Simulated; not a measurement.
Theory: DFT PBE, scalar-relativistic, plane waves, PAW. Cutoff 420 eV, Γ-centred meshes of about 0.25 Å⁻¹ or finer for metals and 0.3 Å⁻¹ for insulators (2π included), Gaussian smearing. Collinear spin where magnetic atoms keep a moment.

These are static total energies at zero pressure.

Two relaxed structures of Ta2MnSb2O:

A. (ferromagnetic moments up to 4.7 μB)

Space group P4/mmm (No. 123). a = 4.102 Å, b = 4.102 Å, c = 7.857 Å, α = 90.00°, β = 90.00°, γ = 90.00°
| atom | site | symmetry | x | y | z |
| --- | --- | --- | --- | --- | --- |
| Ta | 2e | mmm. | 0.5000 | 0.0000 | 0.5000 |
| Mn | 1a | 4/mmm | 0.0000 | 0.0000 | 0.0000 |
| Sb | 2h | 4mm | 0.5000 | 0.5000 | 0.7762 |
| O | 1b | 4/mmm | 0.0000 | 0.0000 | 0.5000 |

B. (ferromagnetic moments up to 3.5 μB)

Space group R-3m:H (No. 166). a = 4.747 Å, b = 4.747 Å, c = 19.956 Å, α = 90.00°, β = 90.00°, γ = 120.00°
| atom | site | symmetry | x | y | z |
| --- | --- | --- | --- | --- | --- |
| Ta | 6c | 3m | 0.3333 | 0.6667 | 0.7632 |
| Mn | 3b | -3m | 0.6667 | 0.3333 | 0.8333 |
| Sb | 6c | 3m | 0.0000 | 0.0000 | 0.7555 |
| O | 3a | -3m | 0.0000 | 0.0000 | 0.0000 |

Question: Which is lower in energy, and by how much?

Answer: B is lower, by 47 meV/atom. A has space group P4/mmm (No. 123), 22.0 Å³/atom and no gap on its mesh; B has space group R-3m (No. 166), 21.6 Å³/atom and no gap. Counting Mn, Sb or Ta atoms around O (for each partner element, those within 1.25 times its shortest distance or 1.15 times the sum of covalent radii, where it is the nearest in units of that sum or under 1.3), A has O 4 and B has O 2. Both come from trial cells of a structure search, whose lowest cell (P4mm, 18.2 Å³/atom) lies 14 meV/atom below the lower of the two.

These runs have no spin–orbit coupling, which can matter for Sb and Ta. No Hubbard U is applied to the 3d shell of Mn. Another magnetic order may lie lower. Cells relaxed within their symmetry can be saddle points. Some candidate types were left out of the draw beforehand, so a known form may be missing.

Timing: 3 of the runs behind this (PBE cell relaxation; inputs of 6 atoms) needed 4 to 18 min of wall time each, on one thread of Arm Neoverse V2. Launch command: `dft run input.yaml --threads 1 --pin off --max-ram 2560MiB --backend cpu --events-out ev --progress --plain --runs-dir out`. The hosts were shared, and the program was a development build.
